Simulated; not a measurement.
Input

```yaml
crystal:
  lattice:
    - [0.0, 1.9856344094, 1.9856344094]
    - [1.9856344094, 0.0, 1.9856344094]
    - [1.9856344094, 1.9856344094, 0.0]
  atoms:
    - { symbol: Os, position: [0.0, 0.0, 0.0] }
hamiltonian:
  xc: rpbe
  pseudopotentials:
    kind: paw
    paw:
      Os: "pseudopotentials/Os.paw"
basis:
  ecutwfc: 420
  fft_grid_basis: typed
kpoints:
  mp_grid: { grid: [16, 16, 16], shift: [0, 0, 0] }
magnetization:
  spin_polarized: false
scf:
  occupations: { method: fermi_dirac, width: 0.1 }
  lower_state_search: "off"
output:
  stress: true
```

Output

```
Engine: dft, aarch64-unknown-linux-gnu
Pseudopotentials: kind: paw
Pseudopotential: Os, paw, valence charge 16, recommended cutoff 420 eV (normal) 
Functional definition: RPBE
  parameter kappa = 0.804
  parameter beta = 0.06672455060314922
  exchange = rpbe_x(kappa = kappa, mu = beta*pi^2/3)
  correlation = pbe_c(beta = beta)
Crystal: 1 atoms, lattice volume = 15.658 Å³
Basis set: ecut = 420 eV, 331 PW (Γ)
Bands: 12, of which v1, the nominal top of the filled ones, is band 8 counted from 1 (7 counted from 0)
Symmetry: 48 space group operations
Space group: Fm-3m (ITA 225), of the structure as read, at distance tolerance 2.5e-5 Å
k-points: 145 of 4096
Non-local potential: Os, projectors of the file, l = 0: 3, l = 1: 2, l = 2: 2, l = 3: 1
PAW form: soft (Blöchl's): semilocal exchange-correlation on the pseudo side does not see the compensation charge
PAW frozen core: Os, regenerated for the run's functional, and the local potential with it (the file was generated under x = pbe(κ = 0.804, μ = 0.2195149727645171), c = pbe(β = 0.06672455060314922))
PAW one-centre angular grid: Os, 590 points (default); XC on 64 Gauss nodes
Initial density: superposition of atomic densities (neutral atoms: chi_scale 0, normalization atom), corrected by the library's trained network
Initial wavefunctions: pseudopotential atomic-orbital guess
Functional: x = rpbe, c = pbe(β = 0.06672455060314922)
SCF iter   1: F=—  HF=-11397.494077 eV  |F-HF|=—  |Δ(HF+E_count)|=         —  Δρ=4.59e-3  dr2=5.63e-4  ethr=1.77e-3  ⟨swp⟩=5.0  Hψ=8778  notcnv=0
SCF iter   2: F=—  HF=-11397.494551 eV  |F-HF|=—  |Δ(HF+E_count)|=   4.74e-4  Δρ=2.42e-3  dr2=1.73e-4  ethr=3.52e-6  ⟨swp⟩=2.0  Hψ=3407  notcnv=0
SCF iter   3: F=—  HF=-11397.494955 eV  |F-HF|=—  |Δ(HF+E_count)|=   4.04e-4  Δρ=5.33e-4  dr2=4.56e-5  ethr=1.08e-6  ⟨swp⟩=2.0  Hψ=2359  notcnv=0
SCF iter   4: F=—  HF=-11397.494935 eV  |F-HF|=—  |Δ(HF+E_count)|=   1.99e-5  Δρ=1.69e-4  dr2=3.94e-6  ethr=2.85e-7  ⟨swp⟩=2.4  Hψ=2405  notcnv=0
iter 5 did not close the SCF: its close was put off for the readings that it lacked (scf_convergence_deferred on its scf_iter line)
SCF iter   5: F=-11397.494934 eV  HF=-11397.494934 eV  |F-HF|=1.07e-8  |Δ(HF+E_count)|=   1.26e-6  Δρ=2.56e-5  dr2=5.98e-8  ethr=2.46e-8  ⟨swp⟩=2.2  Hψ=2380  notcnv=0
SCF iter   6: F=-11397.494934 eV  HF=-11397.494934 eV  |F-HF|=1.26e-9  |Δ(HF+E_count)|=   3.34e-9  Δρ=3.97e-6  dr2=2.11e-9  ethr=3.74e-10  ⟨swp⟩=2.1  Hψ=5951  notcnv=0
SCF 1 converged in 6 iterations: F = -11397.494934 eV  dr2 = 2.11e-9
SCF converged after 6 iterations
Free energy (F): -11397.494934 eV
Harris-Foulkes:  -11397.494934 eV  (|F-HF|=1.26e-9)
Internal energy: -11397.463765 eV  (E = F + TS)
E sigma→0 (E₀):  -11397.479349 eV
Entropy (-TS):   -0.031168 eV (-31.168 meV/atom)
Fermi energy:    22.693825 eV
--- Per-component energies (eV) ---
  E_band       = -111.183165
  E_kinetic    = 558.183662
  E_local      = -892.861198  (includes V_loc(G=0)·N_el)
  E_nonlocal   = -3.624767
  E_hartree    = 358.420848
  E_xc         = -265.467831
  E_vxc        = -281.924712  (∫ρ·V_xc dr)
  E_paw        = -9024.153688  (= ΣΔE_a)
  E_vpaw       = -207.796290  (= ΣTr[D̂ρ^β])
  E_aug_tail   = -0.000068  (compensation charges beyond the density's cutoff)
  E_ewald      = -2127.936966
  E_core_change = -0.023758  (= ΣΔE_core)
  E_smearing   = -0.031168  (= −TS)
  E_closure    = 0.000000  (closes the sum)
  Σ components = -11397.494934   (vs F -11397.494934, Δ=0.00e0)
--- Stress (GPa, compression-positive) ---
      -24.053852      -0.000000       0.000000
        0.000000     -24.053852       0.000000
        0.000000       0.000000     -24.053852
  P = ⅓ Tr σ = -24.0539 GPa (-240.539 kbar)
```

The RPBE equation of state behind this needed 0.75 s of wall time on 2 threads (processor not recorded). The program was a development build.
